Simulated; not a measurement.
# Ge5Pt: relaxation step by step

A trial structure of Ge5Pt was built thus: random cell by space group and Wyckoff sites (P4/mmm, No. 123). The dimensions are guesses.

```
Ge Pt
1.0
     6.00233    0.00000    0.00000
     0.00000    6.00233    0.00000
     0.00000    0.00000    3.81327
Ge Pt
5 1
Direct
  0.00000 0.50000 0.00000
  0.50000 0.00000 0.00000
  0.00000 0.50000 0.50000
  0.50000 0.00000 0.50000
  0.50000 0.50000 0.50000
  0.00000 0.00000 0.50000
```

All numbers below come from an electronic-structure code, DFT PBE, scalar-relativistic, plane waves, PAW. Cutoff 420 eV, Gaussian smearing, Γ-centred meshes. Cell and atoms relax first on a coarse mesh and then on a finer one. In between, the cell is made exact in the group found at 0.06 Å. In metals the finer mesh still leaves noise of several meV/atom or more. The steps can't lower the symmetry of their start. No spin polarisation.

Steps on the 4×4×4 mesh (6 atoms, 13 steps). The free energy counts from the last step; the plane-wave basis is renewed at times, which shifts energy and pressure.

```
step  ΔF (meV/atom)  V (Å³/atom)  P (GPa)
   1         1758.9        22.90    24.15
   2         1181.2        23.65    14.59
   3          770.4        23.99     6.67
   4          478.4        23.51     2.14
   5          248.5        22.03     2.57
   6          116.4        21.24     2.87
   7           91.0        21.06     1.45
   8           87.0        21.50    -0.10
   9           31.4        21.50     3.14
  10            7.5        22.04     1.39
  11            1.4        22.70    -0.34
  12            0.3        22.57    -0.03
  13            0.0        22.57    -0.02
```

The relaxed structure, after a last relaxation on the converged mesh:

```
Ge Pt
1.0
     5.09214    0.00000    0.00000
     0.00000    5.09214    0.00000
     0.00000    0.00000    5.21927
Ge Pt
5 1
Cartesian
  0.0000 2.5461 0.0000
  2.5461 0.0000 0.0000
  0.0000 2.5461 2.6096
  2.5461 0.0000 2.6096
  2.5461 2.5461 2.6096
  0.0000 0.0000 2.6096
```

The symmetry stays P4/mmm (No. 123). The volume per atom shrinks by 1.5 %, from 22.9 to 22.6 Å³. The shortest distance goes from 1.91 Å (Ge–Ge) to 2.55 Å (Ge–Pt and Ge–Ge). The ratio c/a of the conventional cell changes by a factor of 1.61. The energy falls by about 1.8 eV/atom (the start's value is from the coarse mesh). Ge on a site of symmetry mmm is surrounded by 2 Ge at 2.61 Å; around Ge on a second site of symmetry mmm lie 2 Pt at 2.55 Å and 4 Ge at 2.55–2.61 Å; Pt is surrounded by 4 Ge at 2.55 Å; 1 more site not described.

```
Volume per atom                          : 22.56 Å³
Density                                  : 6.85 g/cm³
Formation energy                         : +0.48 eV/atom
Gap on the 8×8×8 mesh of the 6-atom cell : 0 eV (a metal)
```

Formation energies are uncorrected and refer to the elements' standard structures at the same level.

The last run used Gaussian smearing of 0.10 eV. Spin–orbit coupling, which can matter for Pt, is left out. A structure relaxed within its symmetry needn't be a true minimum. In all, the 3 runs took 2.8 min on 1 thread of Intel(R) Xeon(R) 6975P-C (Granite Rapids) (shared host). Another cell of Ge5Pt relaxed alike, in P-6m2, lies 0.34 eV/atom lower, so this cell isn't the stable form at this level.
